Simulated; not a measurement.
All numbers below come from an electronic-structure code, DFT PBE, scalar-relativistic, plane waves, PAW. Each cell gets a short relaxation within its symmetry: 420 eV, a coarse mesh through Γ, smearing of 0.2 eV, at most 16 steps to 0.08 eV/Å and 0.8 GPa. No spin polarisation. Energies are free energies per atom, good to about 0.1 eV/atom between metallic cells, end volumes are rough, and groups of ends are read at 0.1 Å.

Two unrelaxed guesses for LaHfO:

A.

```cif
data_structure
_symmetry_space_group_name_H-M 'P4/nmm:1'
_symmetry_Int_Tables_number 129
_cell_length_a 3.9000
_cell_length_b 3.9000
_cell_length_c 7.4600
_cell_angle_alpha 90.000
_cell_angle_beta 90.000
_cell_angle_gamma 90.000
_cell_volume 113.47
loop_
_atom_site_label
_atom_site_type_symbol
_atom_site_symmetry_multiplicity
_atom_site_Wyckoff_symbol
_atom_site_fract_x
_atom_site_fract_y
_atom_site_fract_z
_atom_site_occupancy
La1 La 2 c 0.00000 0.50000 0.83000 1
Hf1 Hf 2 c 0.00000 0.50000 0.37000 1
O1 O 2 a 0.50000 0.50000 0.00000 1
```

B.

```cif
data_structure
_symmetry_space_group_name_H-M 'P4mm'
_symmetry_Int_Tables_number 99
_cell_length_a 3.3894
_cell_length_b 3.3894
_cell_length_c 5.7747
_cell_angle_alpha 90.000
_cell_angle_beta 90.000
_cell_angle_gamma 90.000
_cell_volume 66.34
loop_
_atom_site_label
_atom_site_type_symbol
_atom_site_symmetry_multiplicity
_atom_site_Wyckoff_symbol
_atom_site_fract_x
_atom_site_fract_y
_atom_site_fract_z
_atom_site_occupancy
La1 La 1 b 0.50000 0.50000 0.82826 1
Hf1 Hf 1 a 0.00000 0.00000 0.63512 1
O1 O 1 a 0.00000 0.00000 0.91689 1
```

**Question.** Does the order of the two change on relaxation?

**Answer.** As given, A is lower by 1.75 eV/atom. Relaxed, B is lower by 0.23 eV/atom, so the order turns round. A goes from P4/nmm at 18.9 Å³/atom to P4/nmm at 23.9 Å³/atom and gains 0.72 eV/atom. B goes from P4mm at 22.1 Å³/atom to P4/mmm at 19.7 Å³/atom and gains 2.71 eV/atom. The closest pair in A goes from La–O at 2.33 Å to La–O at 2.37 Å. The closest pair in B goes from Hf–O at 1.63 Å to Hf–O at 2.15 Å. At the end: counting O atoms around Hf and La (those within 1.25 times the shortest such distance or 1.15 times the sum of covalent radii, 1.27 where that leaves under three; a plus sign parts nearer from farther groups; the shortest distance is added where it exceeds 1.18 times the sum of covalent radii), A has La 4, Hf 4+4 from 4.5 Å and B has La 4, Hf 2.

Spin–orbit coupling, which can matter for Hf, is left out.

Timing: of two of the runs behind this (PBE cell relaxation; inputs of 3 to 6 atoms), the shorter took 67 s of wall time and the longer 90 s, on one thread of Intel Xeon Platinum 8259CL (Skylake/Cascade Lake). Launch command: `dft run input.yaml --threads 1 --pin off --max-ram 2560MiB --backend cpu --events-out ev --progress --plain --runs-dir out`. The hosts were shared, and the program was a development build.
